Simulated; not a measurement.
Theory: DFT PBE, scalar-relativistic, plane waves, PAW. All cells share a 420 eV cutoff and Γ-centred k meshes spaced about 0.3 Å⁻¹ or finer (0.25 for metals, 2π included). No spin polarisation in the final relaxations.

Temperature and zero-point effects are left out. All come from trial cells, and lower structures may exist.

Question: Order these relaxed structures of SnTeS₄ by energy, lowest first, with the energy over the lowest of them.
A.

```
CELL_PARAMETERS angstrom
3.76274 0.00000 0.00000
-1.88137 3.25862 0.00000
0.00000 0.00000 13.77825
ATOMIC_POSITIONS crystal
Sn 0.00000 0.00000 0.50000
Te 0.00000 0.00000 0.00000
S 0.66667 0.33333 0.88576
S 0.66667 0.33333 0.39420
S 0.33333 0.66667 0.60580
S 0.33333 0.66667 0.11424
```

B.

```
CELL_PARAMETERS angstrom
3.90443 0.00000 0.00000
0.00000 3.90443 0.00000
0.00000 0.00000 8.90473
ATOMIC_POSITIONS crystal
Sn 0.00000 0.00000 0.30604
Te 0.50000 0.50000 0.68789
S 0.50000 0.50000 0.34986
S 0.00000 0.00000 0.66690
S 0.50000 0.50000 0.97961
S 0.00000 0.00000 0.00970
```

Answer: A (0 meV/atom), B (277 meV/atom). Forms: A P-3m1; B P4mm. Counting S atoms around Sn and Te (those within 1.25 times the shortest such distance or 1.15 times the sum of covalent radii; a plus sign parts nearer from farther groups): A has Sn 6, Te 6; B has Sn 5+1, Te 6.

Weakly bound directions are ill-defined at this level, which has no dispersion term (P-3m1), and this can change margins and order among such cells. Spin–orbit coupling, which can matter for Te, is left out. With atoms moved at random, P-3m1 came back. Without a clear test, and held by symmetry: P4mm. Some types were kept out of the candidates beforehand, so the set may lack a known form.

Time and hardware: 4 of the runs behind this (PBE cell relaxation; inputs of 6 atoms) took 15 s to 1.9 min of wall time each, on one thread of Intel Xeon at 2.7 GHz. Launch command: `dft run input.yaml --threads 1 --pin off --max-ram 2560MiB --backend cpu --events-out ev --progress --plain --runs-dir out`. The hosts were shared with other jobs. The program was a development build.
